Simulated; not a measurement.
# ScAg: zone-centre modes

These are results of an electronic-structure code, DFT PBE, scalar-relativistic, plane waves, PAW, not measurements. Cutoff 420 eV, 18×18×14 k-points (Γ-centred), Fermi-Dirac smearing of 0.15 eV. No spin polarisation. Phonons by linear response, acoustic sum rule imposed.

Relaxed structure:
```
CELL_PARAMETERS angstrom
3.44030 0.00000 0.00000
0.00000 3.44030 0.00000
0.00000 0.00000 3.44021
ATOMIC_POSITIONS crystal
Sc 0.00000 0.00000 0.00000
Ag 0.50000 0.50000 0.50000
```

The cell has the caesium chloride type, in a space group that the Crystallography Open Database lists for this formula; it was reached from a generator's guess. In a metal, frequencies depend on the k mesh and the smearing, soft modes most.

Question: Is this structure stable against zone-centre distortions?

Answer: Yes, at Γ: no optical mode is imaginary. Strains and other wave vectors aren't tested by this run.

Question: List the optical modes at Γ (i marks imaginary ones).

Answer:
| frequency (meV) | degeneracy |
| --- | --- |
| 19.7 | 3 |

The PBE phonon run behind this took 6.4 min of wall time on one thread of Arm Neoverse V2, with a peak memory of 1.5 GiB. Launch command: `dft run input.yaml --threads 1 --pin off --max-ram 2048MiB --backend cpu --events-out ev --progress --plain --runs-dir out`. The host was shared, and the program was a development build.
